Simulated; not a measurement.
# 4 guesses for Hf3AlN4 and where they end

The calculation used an electronic-structure code, DFT PBE, scalar-relativistic, plane waves, PAW. Settings: cutoff 420 eV, Γ-centred meshes spaced at most about 0.3 Å⁻¹, and about 0.25 Å⁻¹ or finer for metals (2π included), Gaussian smearing. No spin polarisation in the final relaxations.

Each guess was relaxed in cell and atoms at zero pressure, within the symmetry of its start. Temperature and zero-point effects are left out. Coordination counts N atoms around Al and Hf (those within 1.25 times the shortest such distance or 1.15 times the sum of covalent radii; a plus sign parts nearer from farther groups). For orderings, «n of Z unlike» gives the unlike atoms among the Z nearest shared sites at the start, averaged over those sites.

```csv
guess,made from,start group,V start (Å³/atom),end group,V end (Å³/atom),coordination at the end,gap on mesh (eV),E over the lowest end (meV/atom)
1,"Hf/Al on rock salt sites, 5.0 of 12 unlike",Cmmm,14.5,Cmmm,11.1,"Hf 6, Al 6",0,29
2,"Hf/Al on rock salt sites, 6.0 of 12 unlike",Pm-3m,14.5,?,?,?,?,?
3,"Hf/Al on rock salt sites, 4.0 of 12 unlike",P4/mmm,14.5,P4/mmm,11.2,"Hf 6, Al 2+4",0,0
4,Hf/Al ordered on a cell of HfN,P-6m2,14.5,P-6m2,11.2,"Hf 6, Al 6",0,121
```

Guess 2 as it starts:

```
Hf Al N
1.0
     4.87244    0.00000    0.00000
     0.00000    4.87244    0.00000
     0.00000    0.00000    4.87244
Hf Al N
3 1 4
Direct
  0.50000 0.00000 0.50000
  0.00000 0.50000 0.50000
  0.50000 0.50000 0.00000
  0.00000 0.00000 0.00000
  0.50000 0.50000 0.50000
  0.00000 0.50000 0.00000
  0.50000 0.00000 0.00000
  0.00000 0.00000 0.50000
```

Problem. Predict the end of this guess and its energy over the lowest end.

Solution. It ends in Hf and Al ordered on rock salt sites, space group Pm-3m (No. 221), with a = 4.498 Å, 11.4 Å³/atom and no gap. It lies 84 meV/atom over the lowest end, above guess 1 and below guess 4. Counting N atoms around Al and Hf, this end has Hf 6, Al 6 and the lowest (guess 3) has Hf 6, Al 2+4.

```cif
data_structure
_symmetry_space_group_name_H-M 'P 1'
_symmetry_Int_Tables_number 1
_cell_length_a 4.4984
_cell_length_b 4.4984
_cell_length_c 4.4984
_cell_angle_alpha 90.000
_cell_angle_beta 90.000
_cell_angle_gamma 90.000
_cell_volume 91.03
loop_
_atom_site_label
_atom_site_type_symbol
_atom_site_fract_x
_atom_site_fract_y
_atom_site_fract_z
_atom_site_occupancy
Hf1 Hf 0.50000 0.00000 0.50000 1
Hf2 Hf 0.00000 0.50000 0.50000 1
Hf3 Hf 0.50000 0.50000 0.00000 1
Al1 Al 0.00000 0.00000 0.00000 1
N1 N 0.50000 0.50000 0.50000 1
N2 N 0.00000 0.50000 0.00000 1
N3 N 0.50000 0.00000 0.00000 1
N4 N 0.00000 0.00000 0.50000 1
```

Formation energies are uncorrected and refer to the elements' standard structures at the same level (N₂ as a molecule).

Problem. Is the lowest end bound against the elements?

Solution. Yes: its formation energy is −1.43 eV/atom. Whether it is stable depends on the other phases of the system, which aren't compared here.

Spin–orbit coupling, which can matter for Hf, is left out. Cells relaxed within their symmetry can be saddle points. A lower structure may well exist outside this small set. Some types were kept out of the candidates beforehand, so the set may lack a known form.

Cost: 4 of the runs behind this (PBE cell relaxation; inputs of 8 atoms) took 56 s to 4.4 min of wall time each, on one thread of Intel Xeon Platinum 8259CL (Skylake/Cascade Lake). Launch command: `dft run input.yaml --threads 1 --pin off --max-ram 2560MiB --backend cpu --events-out ev --progress --plain --runs-dir out`. The hosts were shared, so the times are rough. The program was a development build.
